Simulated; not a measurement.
## Polymorphs of NaB₄

All numbers below come from DFT PBE, scalar-relativistic, plane waves, PAW. All cells share a 420 eV cutoff and Γ-centred k meshes spaced at most about 0.3 Å⁻¹ (about 0.25 or finer for metals, 2π included). No spin polarisation.

Energies over the elements count from the elements' standard structures at the same level, with no fitted energy shifts.

These are static total energies at zero pressure. Only the structures computed here compete, so a lower one can exist.

Invented guesses were relaxed alike, and ends that match in structure were merged. ΔE counts from the first row. Coordination counts B atoms around Na (those within 1.25 times the shortest such distance or 1.15 times the sum of covalent radii; a plus sign parts nearer from farther groups; a slash parts the counts of unlike sites). The ends were matched against large subsets of the Crystallography Open Database and the Materials Project, so a missing match doesn't prove that a structure is unreported.

```tsv
#	reached from	type and space group	atoms	Å³/atom	coordination	ΔE (meV/atom)	gap on mesh (eV)	in databases
1	PtF4 type (P1), changed on relaxing	Cc (No. 9)	10	10.4	Na 12	0	0.00	no match
2	a relaxed cell, shaken at random and relaxed again	P1 (No. 1)	10	13.2	Na 12/8+4	48	0.00	no match
3	random cell	Pmmm (No. 47)	5	12.7	Na 8+8	124	0.00	no match
4	LaZn4 type (Cmcm), changed on relaxing	I4/mmm (No. 139)	5	7.7	Na 16	155	0.00	no match
5	Na between sheets of the B type, stage 1	Pmmm (No. 47)	5	14.2	Na 4+8	383	0.00	no match
```

The lowest: Space group Cc (No. 9), monoclinic, a = 6.135 Å, b = 6.827 Å, c = 5.852 Å, β = 121.6°. Na has 12 B at 2.52–2.99 Å; around B on its first site lie 5 B at 1.73–1.89 Å, 1 Na at 2.63 Å, 1 Na at 2.82 Å, 1 B at 2.82 Å and 1 B at 2.95 Å; B on its second site has 4 B at 1.60–1.77 Å, 1 Na at 2.52 Å, 1 B at 2.58 Å, 1 Na at 2.70 Å, 1 B at 2.82 Å, 1 Na at 2.85 Å and 1 B at 2.95 Å; B on its third site is surrounded by 2 B at 1.60–1.62 Å, 3 B at 1.74–1.89 Å and 2 Na at 2.70–2.77 Å; around B on its fourth site lie 4 B at 1.68–1.84 Å, 1 B at 2.58 Å, 1 Na at 2.68 Å, 3 Na at 2.89–2.99 Å and 2 B at 2.98 Å. Its energy over the elements is +0.18 eV/atom. A positive value: parting into the elements would lower its energy. An observed structure of this formula, if there is one, may be missing.

Space group Cc (No. 9). a = 6.135 Å, b = 6.827 Å, c = 5.852 Å, α = 90.00°, β = 121.59°, γ = 90.00°
| atom | site | symmetry | x | y | z |
| --- | --- | --- | --- | --- | --- |
| Na | 4a | 1 | 0.5273 | 0.4184 | 0.4310 |
| B | 4a | 1 | 0.4292 | 0.8576 | 0.2252 |
| B | 4a | 1 | 0.5721 | 0.9103 | 0.7645 |
| B | 4a | 1 | 0.5320 | 0.0274 | 0.5035 |
| B | 4a | 1 | 0.6633 | 0.7924 | 0.5752 |

The second: Space group P1 (No. 1), triclinic, a = 3.221 Å, b = 3.710 Å, c = 11.080 Å, α = 90.0°, β = 90.4°, γ = 90.6°. Around Na on its first site lie 4 B at 2.75–2.79 Å, 4 B at 2.95–3.06 Å, 2 Na at 3.22 Å and 4 B at 3.29–3.45 Å; Na on its second site has 8 B at 2.78–2.97 Å, 2 Na at 3.22 Å and 4 B at 3.42–3.53 Å; around B on its first site lie 4 B at 1.61–1.71 Å and 2 Na at 2.75–2.76 Å; B on its second site is surrounded by 4 B at 1.61–1.72 Å and 2 Na at 2.78 Å; 6 more sites not described. Counting B atoms around Na, the first has Na 12 and the second has Na 12/8+4. The first holds B–B bonds in all directions (shortest 1.60 Å); the second holds B–B chains (shortest 1.61 Å). Shaken at random and relaxed again, row 5 falls into row 2, 0.34 eV/atom lower, so it is a saddle point or a shallow minimum. Cells without such a test can be saddle points. Some types were kept out of the candidates beforehand, so the set may lack a known form.
